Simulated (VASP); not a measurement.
CuPt:

```xyz
4
Lattice="2.7726 0.0000 0.0000 0.0000 2.7726 0.0000 0.0000 0.0000 7.1964" Properties=species:S:1:pos:R:3 pbc="T T T"
Cu    0.0000    1.3863    2.8045
Cu    1.3863    0.0000    4.3919
Pt    0.0000    1.3863    6.1713
Pt    1.3863    0.0000    1.0251
```

The cell was built by a generator and needn't be a form met in nature.

```yaml
Program: VASP 6.6.1
Task: relaxation of cell and atoms
Functional: rev-vdW-DF2
Potentials_or_basis: VASP PAW PBE potentials, release 64 (Cu, Pt)
Cutoff: 600 eV
k_mesh: 7 × 7 × 3
Occupations: fermi-dirac, width 0.05 eV
Spin: no spin polarisation
```

At the start: pressure -3.5 GPa; volume 13.83 Å³/atom.

Task: Where does the relaxation end?

Result: Over 24 steps the energy falls by 4.1 meV/atom and the volume is 13.60 Å³/atom (-1.6 %); space group P4/nmm (No. 129, to 0.05 Å).

Step by step:
```csv
step,energy change (eV),largest force (eV/Å),pressure (GPa),volume (Å³)
1,0.0000,0.0356,-3.47,55.32
2,0.0118,0.1482,6.04,52.95
3,-0.0122,0.0817,0.20,54.31
4,-0.0122,0.0823,0.33,54.29
5,-0.0149,0.0317,0.22,54.30
6,-0.0160,0.0325,0.16,54.31
7,-0.0160,0.0363,0.23,54.31
8,-0.0161,0.0319,-0.38,54.48
9,-0.0161,0.0310,-0.18,54.42
10,-0.0164,0.0158,-0.05,54.39
11,-0.0164,0.0146,0.10,54.37
12,-0.0164,0.0068,-0.10,54.42
13,-0.0164,0.0078,-0.01,54.41
14,-0.0164,0.0081,0.01,54.41
15,-0.0164,0.0075,-0.08,54.41
16,-0.0164,0.0068,-0.09,54.41
17,-0.0164,0.0079,-0.10,54.41
18,-0.0164,0.0058,0.33,54.34
19,-0.0164,0.0073,0.02,54.39
20,-0.0164,0.0024,0.07,54.39
21,-0.0164,0.0026,0.06,54.39
22,-0.0164,0.0034,0.06,54.40
23,-0.0164,0.0108,-0.14,54.44
24,-0.0164,0.0029,-0.04,54.41
```

Final structure:
```
Cu Pt
1.0
     2.73577    0.00000    0.00000
     0.00000    2.73577    0.00000
     0.00000    0.00000    7.26964
Cu Pt
2 2
Direct
  0.00000 0.50000 0.39022
  0.50000 0.00000 0.60978
  0.00000 0.50000 0.85740
  0.50000 0.00000 0.14260
```

Caveat: the PAW data sets were made with another functional, which shifts forces and pressure a little.

Timing: the rev-vdW-DF2 cell relaxation behind this (4 atoms in its input) took 16 min on one MPI rank of AMD EPYC 9R45 (Zen 5). The command was `mpirun -np 1 vasp_std > vasp.out`. The host was shared with other jobs.
